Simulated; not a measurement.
Method: DFT PBE, scalar-relativistic, plane waves, PAW. All cells share a 420 eV cutoff and Γ-centred k meshes spaced at most about 0.3 Å⁻¹ (about 0.25 or finer for metals, 2π included). No spin polarisation.

Temperature and zero-point effects are left out.

Question: Which of these relaxed structures of Y3Si2F is the lowest in energy?
1. Space group P6/mmm (No. 191), hexagonal, a = 7.444 Å, c = 3.763 Å. Around Y lie 4 Si at 2.86 Å, 6 Y at 3.72–3.76 Å and 4 F at 4.17 Å; Si is surrounded by 6 Y at 2.86 Å, 2 Si at 3.76 Å, 3 F at 4.30 Å and 3 Si at 4.30 Å; around F lie 2 F at 3.76 Å, 12 Y at 4.17 Å and 6 Si at 4.30 Å (long contacts).
2. Space group P6/mmm (No. 191), hexagonal, a = 7.194 Å, c = 3.921 Å. Y has 4 Si at 2.86 Å, 4 Y at 3.60 Å and 2 F at 3.60 Å; Si is surrounded by 6 Y at 2.86 Å; F is surrounded by 6 Y at 3.60 Å and 2 F at 3.92 Å (long contacts).

Answer: 2. The other, cell 1, lies 131 meV/atom higher. Both come from invented guesses. The lowest form computed isn't among them: it has space group R-3m (No. 166), 27.7 Å³/atom and lies 0.60 eV/atom below the best shown.

Cells relaxed within their symmetry can be saddle points. Some structure types and database cells were kept out of the candidates from the start, so a known form may be missing.
